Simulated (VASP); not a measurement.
## NaH: the relaxed cell at several levels of theory

How much does the relaxed cell of NaH depend on the functional? The starting structure is a measured crystal structure from the Crystallography Open Database. The first relaxation on each setting starts from this cell expanded by 3 % in volume.

Method: Kohn-Sham DFT with plane waves and PAW; PBEsol, LDA, PBE, PBEsol + D3(BJ), r2SCAN, r2SCAN + rVV10, vdW-DF-cx and RPBE, in VASP 6.6.1.

**1. The structure**

Symmetry: Fm-3m, No. 225, cubic system. Conventional cell: a = 4.880 Å, b = 4.880 Å, c = 4.880 Å, α = 90.00°, β = 90.00°, γ = 90.00°. Na has 6 H at 2.44 Å nearest. Nearest to H lie 6 Na at 2.44 Å. Farther neighbours are not listed.

**2. Relaxation with PBEsol**

PBEsol restores the gradient expansion of exchange and is tuned for the cells of solids. This run starts from the cell of an earlier relaxation, which isn't shown; the restart sets up the plane waves anew.

INCAR

```
SYSTEM = NaH
PREC = Accurate
ENCUT = 450
EDIFF = 1E-06
NELM = 100
ISMEAR = 0
SIGMA = 0.03
LREAL = .FALSE.
ALGO = Normal
GGA = PS
NBANDS = 10
LORBIT = 11
LWAVE = .FALSE.
LCHARG = .FALSE.
KPAR = 4
IBRION = 2
NSW = 50
ISIF = 3
EDIFFG = -0.006
```

POSCAR

```
NaH
1.0
    0.0000000000      2.3937711374      2.3937711374
    2.3937711374      0.0000000000      2.3937711374
    2.3937711374      2.3937711374      0.0000000000
Na H
1 1
Direct
    0.0000000000      0.0000000000      0.0000000000
    0.5000000000      0.5000000000      0.5000000000
```

KPOINTS

```
Automatic mesh
0
Gamma
8 8 8
0 0 0
```

The projector-augmented-wave data sets are Na_pv and H (PBE family, release 64).

Run with:

```
$ mpirun -np 4 vasp_std
```

The log of the run:

```text
[banner, memory and clock lines left out]
running    4 mpi-ranks, on    1 nodes
 distrk:  each k-point on    1 cores,    4 groups
 distr:  one band on    1 cores,    1 groups

 POSCAR found type information on POSCAR NaH
 POSCAR found :  2 types and       2 ions
|                                                                             |
|               ----> ADVICE to this user running VASP <----                  |
|                                                                             |
|     You enforced a specific xc type in the INCAR file but a different       |
|     [... a line on the potential file left out ...]
|     I HOPE YOU KNOW WHAT YOU ARE DOING!                                     |
|                                                                             |

 LDA part: xc-table for (Slater+PW92), standard interpolation
 POSCAR, INCAR and KPOINTS ok, starting setup
 FFT: planning ... GRIDC
 FFT: planning ... GRID_SOFT
 FFT: planning ... GRID
 WAVECAR not read
 entering main loop
       N       E                     dE             d eps       ncg     rms          rms(c)
DAV:   1     0.292971724843E+02    0.29297E+02   -0.44145E+03   584   0.760E+02
DAV:   2    -0.450426576068E+01   -0.33801E+02   -0.33413E+02   604   0.172E+02
DAV:   3    -0.545722263925E+01   -0.95296E+00   -0.95193E+00   710   0.297E+01
DAV:   4    -0.546308877765E+01   -0.58661E-02   -0.58657E-02   670   0.235E+00
DAV:   5    -0.546314707510E+01   -0.58297E-04   -0.58297E-04   656   0.237E-01    0.292E+00
DAV:   6    -0.516523864983E+01    0.29791E+00   -0.30154E-01   734   0.360E+00    0.136E+00
DAV:   7    -0.508277129200E+01    0.82467E-01   -0.27279E-01   632   0.250E+00    0.321E-01
DAV:   8    -0.508510692269E+01   -0.23356E-02   -0.68547E-03   642   0.108E+00    0.632E-02
DAV:   9    -0.508512474955E+01   -0.17827E-04   -0.61462E-04   724   0.328E-01    0.169E-02
DAV:  10    -0.508511624833E+01    0.85012E-05   -0.33276E-05   648   0.455E-02    0.281E-03
DAV:  11    -0.508511718302E+01   -0.93469E-06   -0.12517E-06   644   0.684E-03
   1 F= -.50851172E+01 E0= -.50851172E+01  d E =-.508512E+01
 curvature:   0.00 expect dE= 0.000E+00 dE for cont linesearch  0.000E+00
 trial: gam= 0.00000 g(F)=  0.205E-63 g(S)=  0.764E-04 ort = 0.000E+00 (trialstep = 0.100E+01)
 search vector abs. value=  0.764E-04
 bond charge predicted
       N       E                     dE             d eps       ncg     rms          rms(c)
DAV:   1    -0.508538565926E+01   -0.26941E-03   -0.64439E-03   630   0.144E+00    0.101E-01
DAV:   2    -0.508523533691E+01    0.15032E-03   -0.16028E-04   642   0.232E-01    0.514E-02
DAV:   3    -0.508518011481E+01    0.55222E-04   -0.79795E-05   644   0.158E-01    0.496E-03
DAV:   4    -0.508517582191E+01    0.42929E-05   -0.31151E-06   604   0.322E-02    0.644E-04
DAV:   5    -0.508517572947E+01    0.92440E-07   -0.25949E-08   306   0.238E-03
   2 F= -.50851757E+01 E0= -.50851757E+01  d E =-.585465E-04
 trial-energy change:   -0.000059  1 .order   -0.000056   -0.000076   -0.000035
 step:   1.8379(harm=  1.8379)  dis= 0.00000  next Energy=    -5.085187 (dE=-0.702E-04)
 bond charge predicted
       N       E                     dE             d eps       ncg     rms          rms(c)
DAV:   1    -0.508535332411E+01   -0.17750E-03   -0.45469E-03   630   0.121E+00    0.846E-02
DAV:   2    -0.508524820246E+01    0.10512E-03   -0.11254E-04   634   0.195E-01    0.431E-02
DAV:   3    -0.508520891609E+01    0.39286E-04   -0.56072E-05   634   0.132E-01    0.416E-03
DAV:   4    -0.508520575762E+01    0.31585E-05   -0.21993E-06   530   0.271E-02    0.534E-04
DAV:   5    -0.508520569039E+01    0.67230E-07   -0.19782E-08   296   0.201E-03
   3 F= -.50852057E+01 E0= -.50852057E+01  d E =-.885074E-04
 curvature:  -0.92 expect dE=-0.310E-05 dE for cont linesearch -0.310E-05
 trial: gam=-0.16600 g(F)=  0.459E-61 g(S)=  0.338E-05 ort = 0.161E-04 (trialstep = 0.117E+01)
 search vector abs. value=  0.149E-06
 reached required accuracy - stopping structural energy minimisation
```

Wall time 2.4 s (4 MPI ranks of Intel Xeon 6975P-C (Granite Rapids), shared host); peak memory 0.5 GiB; 7.1 s of CPU time.

The logs omit lines about the potential files and the build; timing stands in the text.

OUTCAR, selected parts (step 2):

```text
ion  position               nearest neighbor table
   1  0.000  0.000  0.000-
   2  0.500  0.500  0.500-

  LATTYP: Found a face centered cubic cell.
 ALAT       =     4.7875422748

 Subroutine GETGRP returns: Found 48 space group operations
 (whereof 48 operations were pure point group operations)

The static configuration has the point symmetry O_h .

 Found     29 irreducible k-points:

   k-points           NKPTS =     29   k-points in BZ     NKDIM =     29   number of bands    NBANDS=     10

   dimension x,y,z NGX =    24 NGY =   24 NGZ =   24
   dimension x,y,z NGXF=    48 NGYF=   48 NGZF=   48

   ENCUT  =  450.0 eV  33.07 Ry    5.75 a.u.   5.86  5.86  5.86*2*pi/ulx,y,z

   NELECT =       8.0000    total number of electrons

 k-points in reciprocal lattice and weights: Automatic mesh
   0.00000000  0.00000000  0.00000000       0.002
   0.12500000  0.00000000  0.00000000       0.016
   0.25000000  0.00000000  0.00000000       0.016
   0.37500000  0.00000000  0.00000000       0.016
   0.50000000  0.00000000  0.00000000       0.008
   0.12500000  0.12500000  0.00000000       0.012
   0.25000000  0.12500000  0.00000000       0.047
   0.37500000  0.12500000  0.00000000       0.047
   0.50000000  0.12500000  0.00000000       0.047
[...]
-0.37500000  0.50000000  0.12500000       0.023
  -0.25000000  0.50000000  0.25000000       0.012

 average (electrostatic) potential at core
       1 -48.6414       2 -33.6290

 E-fermi :  -0.7259

 k-point     1 :       0.0000    0.0000    0.0000
  band No.  band energies     occupation
      1     -22.9335      2.00000
      2     -22.9334      2.00000
      3     -22.9334      2.00000
      4      -4.8065      2.00000
      5       9.7133      0.00000
      6      14.6481      0.00000
      7      14.6481      0.00000
      8      14.6481      0.00000
      9      15.6776      0.00000
    ...

 k-point     2 :       0.1250    0.0000    0.0000
  band No.  band energies     occupation
      1     -22.9493      2.00000
      2     -22.9352      2.00000
      3     -22.9352      2.00000
      4      -4.5271      2.00000
      5       8.7553      0.00000
      6      12.0211      0.00000
      7      13.8751      0.00000
      8      13.8751      0.00000
      9      16.6075      0.00000
    ...

 k-point     3 :       0.2500    0.0000    0.0000
  band No.  band energies     occupation
      1     -22.9878      2.00000
      2     -22.9398      2.00000
      3     -22.9398      2.00000
      4      -3.7328      2.00000
      5       6.2722      0.00000
      6      10.5943      0.00000
      7      13.0793      0.00000
      8      13.0793      0.00000
      9      16.5846      0.00000
    ...

  Total       -0.0068297     -0.0068297     -0.0068297     -0.0000000      0.0000000      0.0000000
  in kB       -0.4006007     -0.4006007     -0.4006007     -0.0000000      0.0000000      0.0000000
  external PRESSURE =      -0.4006007 kB  Pullay stress =       0.0000000 kB

  energy-cutoff  :      450.00
  volume of cell :       27.31
      direct lattice vectors                 reciprocal lattice vectors
    -0.000000000  2.390322467  2.390322467    -0.209176798  0.209176798  0.209176798
     2.390322467 -0.000000000  2.390322467     0.209176798 -0.209176798  0.209176798
     2.390322467  2.390322467 -0.000000000     0.209176798  0.209176798 -0.209176798

 POSITION                                       TOTAL-FORCE (eV/Angst)
 -----------------------------------------------------------------------------------
      2.39032      2.39032     -0.00000         0.000000      0.000000      0.000000
      2.39032      2.39032      2.39032        -0.000000     -0.000000     -0.000000
 -----------------------------------------------------------------------------------
    total drift:                                0.000000      0.000000     -0.000000

  FREE ENERGIE OF THE ION-ELECTRON SYSTEM (eV)
  ---------------------------------------------------
  free  energy   TOTEN  =        -5.0852056904 eV

  energy  without entropy=       -5.0852056904  energy(sigma->0) =       -5.08520569

 reached required accuracy - stopping structural energy minimisation

 total charge
# of ion       s       p       d       tot
------------------------------------------
    1        0.064   5.993   0.000   6.057
    2        0.505   0.001   0.000   0.505
--------------------------------------------------
tot          0.569   5.993   0.000   6.562

[... 3 further parts left out ...]
```

The PAW data sets were made with PBE, which is usual practice but a small mismatch for other functionals. The run keeps the 48 symmetry operations of its start, so it cannot find a distortion of lower symmetry.

With PBEsol the relaxed cell holds 13.657 Å³ an atom, -5.98 % against the measured cell, with a = 4.781 Å.

**3. Relaxation with LDA**

LDA, the lowest rung, knows the local density alone. This run starts from the cell of an earlier relaxation, which isn't shown; the restart sets up the plane waves anew.

Changes to INCAR since step 2:

```diff
@@ -9,3 +9,3 @@
 ALGO = Normal
-GGA = PS
+GGA = CA
 NBANDS = 10
```

POSCAR

```
NaH
1.0
    0.0000000000      2.3414218454      2.3414218454
    2.3414218454      0.0000000000      2.3414218454
    2.3414218454      2.3414218454      0.0000000000
Na H
1 1
Direct
    0.0000000000      0.0000000000      0.0000000000
    0.5000000000      0.5000000000      0.5000000000
```

KPOINTS is that of step 2.

PAW data sets: Na_pv and H (LDA family, release 64).

Run with:

```
$ mpirun -np 4 vasp_std
```

The log of the run:

```text
[banner, memory and clock lines left out]
running    4 mpi-ranks, on    1 nodes
[...]
LDA part: xc-table for (Slater(with rela. corr.)+CA(PZ))
 , standard interpolation
 POSCAR, INCAR and KPOINTS ok, starting setup
[...]
entering main loop
       N       E                     dE             d eps       ncg     rms          rms(c)
DAV:   1     0.281080548309E+02    0.28108E+02   -0.43903E+03   588   0.752E+02
DAV:   2    -0.503177529075E+01   -0.33140E+02   -0.32721E+02   594   0.169E+02
DAV:   3    -0.582855503473E+01   -0.79678E+00   -0.79613E+00   722   0.280E+01
DAV:   4    -0.583275462707E+01   -0.41996E-02   -0.41993E-02   638   0.200E+00
[...]
DAV:   9    -0.540694217371E+01    0.13486E-03   -0.90969E-04   780   0.361E-01    0.218E-02
DAV:  10    -0.540692203905E+01    0.20135E-04   -0.62719E-05   650   0.509E-02    0.303E-03
DAV:  11    -0.540692250016E+01   -0.46110E-06   -0.17595E-06   632   0.865E-03
   1 F= -.54069225E+01 E0= -.54069225E+01  d E =-.540692E+01
[...]
N       E                     dE             d eps       ncg     rms          rms(c)
DAV:   1    -0.540711159237E+01   -0.18955E-03   -0.43070E-03   638   0.116E+00    0.787E-02
DAV:   2    -0.540700475005E+01    0.10684E-03   -0.10240E-04   638   0.183E-01    0.408E-02
DAV:   3    -0.540696608485E+01    0.38665E-04   -0.48557E-05   646   0.122E-01    0.374E-03
DAV:   4    -0.540696380682E+01    0.22780E-05   -0.18540E-06   400   0.244E-02    0.691E-04
DAV:   5    -0.540696370978E+01    0.97037E-07   -0.91540E-08   308   0.468E-03
   2 F= -.54069637E+01 E0= -.54069637E+01  d E =-.412096E-04
 trial-energy change:   -0.000041  1 .order   -0.000038   -0.000055   -0.000021
 step:   1.6125(harm=  1.6125)  dis= 0.00000  next Energy=    -5.406967 (dE=-0.443E-04)
 reached required accuracy - stopping structural energy minimisation
```

Elapsed: 1.6 s, on 4 MPI ranks; peak memory 0.46 GiB.

OUTCAR, selected parts (step 3):

```text
  Total       -0.0104641     -0.0104641     -0.0104641      0.0000000      0.0000000      0.0000000
  in kB       -0.6543510     -0.6543510     -0.6543510      0.0000000      0.0000000      0.0000000
  external PRESSURE =      -0.6543510 kB  Pullay stress =       0.0000000 kB

 POSITION                                       TOTAL-FORCE (eV/Angst)
 -----------------------------------------------------------------------------------
      0.00000      0.00000      0.00000         0.000000      0.000000      0.000000
      2.33987      2.33987      2.33987        -0.000000     -0.000000     -0.000000
 -----------------------------------------------------------------------------------
    total drift:                                0.000000     -0.000000     -0.000000

  FREE ENERGIE OF THE ION-ELECTRON SYSTEM (eV)
  ---------------------------------------------------
  free  energy   TOTEN  =        -5.4069637098 eV

  energy  without entropy=       -5.4069637098  energy(sigma->0) =       -5.40696371

[... 2 parts as in an earlier step ...]

[... 2 further parts left out ...]
[key lines of the parts left out:]
E-fermi :  -0.6480
```

With LDA the relaxed cell holds 12.811 Å³ an atom, -11.81 % against the measured cell, with a = 4.680 Å. That is -6.20 % from PBEsol.

**4. Relaxation with PBE**

PBE, the usual starting point, adds the gradient of the density. This run starts from the cell of an earlier relaxation, which isn't shown; the restart sets up the plane waves anew.

Changes to INCAR since step 3:

```diff
@@ -9,3 +9,3 @@
 ALGO = Normal
-GGA = CA
+GGA = PE
 NBANDS = 10
```

POSCAR

```
NaH
1.0
    0.0000000000      2.4107955709      2.4107955709
    2.4107955709      0.0000000000      2.4107955709
    2.4107955709      2.4107955709      0.0000000000
Na H
1 1
Direct
    0.0000000000      0.0000000000      0.0000000000
    0.5000000000      0.5000000000      0.5000000000
```

KPOINTS is that of step 3.

PAW data sets: Na_pv and H (PBE family, release 64).

Run with:

```
$ mpirun -np 4 vasp_std
```

The log of the run:

```text
[banner, memory and clock lines left out]
running    4 mpi-ranks, on    1 nodes
[...]
LDA part: xc-table for (Slater+PW92), standard interpolation
 POSCAR, INCAR and KPOINTS ok, starting setup
[...]
entering main loop
       N       E                     dE             d eps       ncg     rms          rms(c)
DAV:   1     0.305615825089E+02    0.30562E+02   -0.44201E+03   588   0.746E+02
DAV:   2    -0.457234099355E+01   -0.35134E+02   -0.34743E+02   604   0.174E+02
DAV:   3    -0.550786004807E+01   -0.93552E+00   -0.93453E+00   706   0.301E+01
DAV:   4    -0.551315261162E+01   -0.52926E-02   -0.52919E-02   672   0.217E+00
[...]
DAV:  10    -0.508667474593E+01    0.13552E-04   -0.55743E-05   642   0.532E-02    0.423E-03
DAV:  11    -0.508667767561E+01   -0.29297E-05   -0.63352E-06   644   0.122E-02    0.345E-03
DAV:  12    -0.508667775558E+01   -0.79972E-07   -0.33370E-07   372   0.353E-03
   1 F= -.50866778E+01 E0= -.50866778E+01  d E =-.508668E+01
[...]
N       E                     dE             d eps       ncg     rms          rms(c)
DAV:   1    -0.508675421901E+01   -0.76543E-04   -0.17562E-03   630   0.747E-01    0.529E-02
DAV:   2    -0.508671733091E+01    0.36888E-04   -0.44117E-05   636   0.121E-01    0.269E-02
DAV:   3    -0.508669849315E+01    0.18838E-04   -0.22326E-05   626   0.830E-02    0.256E-03
DAV:   4    -0.508669649312E+01    0.20000E-05   -0.91520E-07   298   0.178E-02    0.290E-04
DAV:   5    -0.508669653201E+01   -0.38890E-07   -0.35646E-08   296   0.215E-03
   2 F= -.50866965E+01 E0= -.50866965E+01  d E =-.187764E-04
 trial-energy change:   -0.000019  1 .order   -0.000016   -0.000021   -0.000011
 step:   2.1009(harm=  2.1009)  dis= 0.00000  next Energy=    -5.086700 (dE=-0.220E-04)
 reached required accuracy - stopping structural energy minimisation
```

It took 2 s on 4 MPI ranks; peak memory 0.48 GiB.

Parts of OUTCAR (step 4):

```text
  Total       -0.0089089     -0.0089089     -0.0089089     -0.0000000      0.0000000      0.0000000
  in kB       -0.5099884     -0.5099884     -0.5099884     -0.0000000      0.0000000      0.0000000
  external PRESSURE =      -0.5099884 kB  Pullay stress =       0.0000000 kB

 POSITION                                       TOTAL-FORCE (eV/Angst)
 -----------------------------------------------------------------------------------
      4.81961      2.40981      2.40981        -0.000000      0.000000     -0.000000
      2.40981      2.40981      2.40981         0.000000     -0.000000      0.000000
 -----------------------------------------------------------------------------------
    total drift:                                0.000000      0.000000      0.000000

  FREE ENERGIE OF THE ION-ELECTRON SYSTEM (eV)
  ---------------------------------------------------
  free  energy   TOTEN  =        -5.0866965320 eV

  energy  without entropy=       -5.0866965320  energy(sigma->0) =       -5.08669653

[... 2 parts as in an earlier step ...]

[... 2 further parts left out ...]
[key lines of the parts left out:]
E-fermi :  -0.8794
```

With PBE the relaxed cell holds 13.994 Å³ an atom, -3.67 % against the measured cell, with a = 4.820 Å. That is +2.47 % from PBEsol.

(Continued in part 2 of 3.)

[Lines on the potential files, build, host, timing and source positions are cut from VASP's logs without a mark.]

[Logs are printed without paths, hosts, clocks, repeated set-up lines and the standing remarks that a program may print on its own settings, such as how far it seeks lower states.]

[Hosts, paths, dates, database ids (printed as entryN), source tags and the programs' standing remarks are cut or masked in the printed files.]
